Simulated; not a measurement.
What a trial cell of AsRu relaxes into

These are results of an electronic-structure code, DFT PBE, scalar-relativistic, plane waves, PAW, not measurements. Cutoff 420 eV, Γ-centred k mesh, Gaussian smearing, no spin polarisation in the final step.

The start puts AsRu on the CrB structure type (Cmcm, No. 63), with As in place of Cr, Ru in place of B, at a guessed volume.

```xyz
4
Lattice="1.7939 -4.7333 0.0000 1.7939 4.7333 0.0000 0.0000 0.0000 3.5636" Properties=species:S:1:pos:R:3 pbc="T T T"
As    1.7939   -3.3512    2.6727
As    1.7939    3.3512    0.8909
Ru    1.7939   -0.4733    2.6727
Ru    1.7939    0.4733    0.8909
```

Steps on the 6×6×6 mesh (4 atoms). 10 of 13 steps are shown, and the free energy counts from the last. Trial steps that were taken back and renewals of the plane-wave basis can be among the rows.

```
step  ΔF (meV/atom) V (Å³/atom) P (GPa) largest force component (eV/Å)
   1         1269.0        15.13    55.71                          11.496
   2          368.9        16.26     9.07                           3.910
   3          174.6        15.81     3.33                           1.354
   4           94.7        15.44     3.14                           0.215
   5           35.0        15.29     3.09                           0.199
   6           17.7        15.32     0.82                           0.156
   8            4.2        15.06     1.91                           0.311
   9            1.6        15.22    -0.01                           0.047
  11            0.1        15.18     0.41                           0.022
  13            0.0        15.22    -0.14                           0.005
```

A final relaxation ran on a 16×16×12 mesh. The relaxed crystal, Cmcm (No. 63):

```
As Ru
1.0
     1.50973   -5.16090    0.00000
     1.50973    5.16090    0.00000
     0.00000    0.00000    3.90510
As Ru
2 2
Direct
  0.84326 0.15674 0.75000
  0.15674 0.84326 0.25000
  0.59761 0.40239 0.75000
  0.40239 0.59761 0.25000
```

| Quantity | Value |
| --- | --- |
| Volume per atom | 15.21 Å³ |
| Density | 9.60 g/cm³ |
| Energy over the elements | 0.01 eV/atom |
| Gap on the 16×16×12 mesh | 0 eV (a metal) |

Energies over the elements count from the elements' standard structures at the same level, with no empirical corrections.

The final run used a 16×16×12 mesh on its 4-atom cell and 0.10 eV smearing. The k mesh leaves about 4 meV/atom of noise in metals.

A structure relaxed within its symmetry needn't be a true minimum.

Cost: 3 runs of about 6.5 core-minutes in all, on Arm Neoverse V2 (shared hosts).